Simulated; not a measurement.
# SnS2: a single-point run

Aim: a sound single-point run of SnS2. The structure is shown as the input types it. The cell is built on a prototype (CdCl2 type) and needn't be the phase found in nature.

Method: density functional or hybrid calculation with the settings of its input, plane waves (as first typed).

1 further run of the same task is left out (it didn't finish).

## Step 1: Starting point

Symmetry: R-3m, No. 166, trigonal system. Conventional cell: a = 3.661 Å, b = 3.661 Å, c = 18.053 Å, α = 90.00°, β = 90.00°, γ = 120.00°. Sn (site symmetry -3m) is surrounded by 6 S at 2.57 Å. S (site symmetry 3m) has 3 Sn at 2.57 Å as nearest neighbours.

Coordinates:

```
CELL_PARAMETERS angstrom
1.83073 1.05697 6.01760
-1.83073 1.05697 6.01760
0.00000 -2.11394 6.01760
ATOMIC_POSITIONS crystal
Sn 0.00000 0.00000 0.00000
S 0.25234 0.25234 0.25234
S 0.74766 0.74766 0.74766
```

## Step 2: Input and run

File input.yaml:

```yaml
crystal:
  lattice:
    - [1.8307252305, 1.0569697046, 6.0176040142]
    - [-1.8307252305, 1.0569697046, 6.0176040142]
    - [0.0, -2.1139394093, 6.0176040142]
  atoms:
    - { symbol: Sn, position: [0.0, 0.0, 0.0] }
    - { symbol: S, position: [0.2523399205, 0.2523399205, 0.2523399205] }
    - { symbol: S, position: [0.7476600795, 0.7476600795, 0.7476600795] }
kpoints:
  mp_grid: { grid: [6, 6, 6] }
hamiltonian:
  xc: pbe
scf:
  occupations: { method: fixed }
  n_extra_bands: 4
  mixing: { beta: 0.005 }
  max_iter: 86
output:
  forces: true
  stress: true
  eigenvalues: true
```

The run is started by

```bash
$ dft run input.yaml --threads 4 --pin off --max-ram 3686MiB --backend cpu --events-out ev --progress --plain --runs-dir out
```

What happens when this is run?

The program finished normally. That alone doesn't make the input a sound one.

In the input, scf.mixing.beta is 0.005. The risk: mixing too weak. Here it converged all the same; such a setting changes the road, not the converged state.

To check: delete scf.mixing.beta (the default then holds).

Time and hardware: of two timed runs behind this (inputs of 3 atoms), the shorter took 0.6 s of wall time and the longer 1.7 s, on 4 threads (processor not recorded). Of these: PBE single point, 0.6 s. The program was a development build.
